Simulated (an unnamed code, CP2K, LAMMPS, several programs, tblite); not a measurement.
Energy against volume for ZnCdTe2 as one 4-atom ordering (R3m) on the zincblende lattice, at fixed shape and fractional coordinates, computed by several methods (PBE and r2SCAN, where shown, with plane waves in the unnamed code); the cell shown is that of r2SCAN. With free coordinates or axes held, a curve is too stiff, and on another method's shape its minimum isn't the method's own volume. It is trigonal, R3m (No. 160); a = 4.471 Å, c = 22.070 Å in the conventional setting, 31.84 Å³ an atom. Around Zn lie 4 Te at 2.64–2.70 Å; around Cd lie 4 Te at 2.80–2.83 Å; around Te lie 3 Zn at 2.70 Å and 1 Cd at 2.83 Å; around Te lie 1 Zn at 2.64 Å and 3 Cd at 2.80 Å. No spin polarisation and no zero-point or thermal motion; the cell was built from a prototype and may be hypothetical. Energies count from each curve's lowest point; fits are third-order Birch-Murnaghan.

```cif
data_structure
_symmetry_space_group_name_H-M 'R3m:H'
_symmetry_Int_Tables_number 160
_cell_length_a 4.4713
_cell_length_b 4.4713
_cell_length_c 22.0702
_cell_angle_alpha 90.000
_cell_angle_beta 90.000
_cell_angle_gamma 120.000
_cell_volume 382.13
loop_
_atom_site_label
_atom_site_type_symbol
_atom_site_symmetry_multiplicity
_atom_site_Wyckoff_symbol
_atom_site_fract_x
_atom_site_fract_y
_atom_site_fract_z
_atom_site_occupancy
Zn1 Zn 3 a 0.66667 0.33333 0.33285 1
Cd1 Cd 3 a 0.33333 0.66667 0.16823 1
Te1 Te 3 a 0.33333 0.66667 0.29624 1
Te2 Te 3 a 0.00000 0.00000 0.11935 1
```

PBE, on the shape of its own relaxed cell:

| V (Å³/atom) | E (meV/atom) |
| --- | --- |
| 30.859 | 15.81 |
| 31.843 | 3.66 |
| 32.828 | 0.00 |
| 33.813 | 3.49 |
| 34.798 | 13.00 |

V₀ = 32.81 Å³ an atom and B₀ = 39 GPa.

GFN1-xTB (tblite), on the shape of the cell shown, as a cluster of 108 atoms at the zone centre:
```
V (Å³/atom)  E (meV/atom)
     28.023        162.40
     29.933         57.80
     31.844          9.28
     33.754          0.00
     35.665         15.61
```
This method gives a far smaller gap than DFT, or none.
V₀ = 33.41 Å³ an atom and B₀ = 40 GPa.

PBE/SZV (CP2K), on the shape of the cell shown:
```csv
V (Å³/atom),E (meV/atom)
28.023,206.23
29.933,87.48
31.844,23.74
33.754,0.00
35.665,7.54
```
V₀ = 34.18 Å³ an atom and B₀ = 43 GPa.

PBE/DZVP (CP2K), on the shape of the cell shown:
```
V (Å³/atom)  E (meV/atom)
     28.023        140.81
     29.933         50.46
     31.844          8.09
     33.754          0.00
     35.665         18.53
```
V₀ = 33.28 Å³ an atom and B₀ = 41 GPa.

Task: CdTeZnSeHgS0.sw (LAMMPS), on the shape of its own relaxed cell, gives
```
V (Å³/atom)  E (meV/atom)
     29.157         18.67
     30.087          4.44
     31.018          0.00
     31.948          4.07
     32.879         15.72
```
What equilibrium volume and bulk modulus follow?

Result: V₀ = 31.02 Å³ an atom and B₀ = 49 GPa.

No spin-orbit coupling is included; it can move band edges with weight on the heavy atoms by tenths of an eV.

Wall-clock times, where recorded: PBE single point in the unnamed code (5 runs, 4 atoms), 13 to 16 s each on 2 threads. They ran on Arm Neoverse N1. The times give a sense of scale. The hosts were shared with other jobs. The unnamed code was a development build.
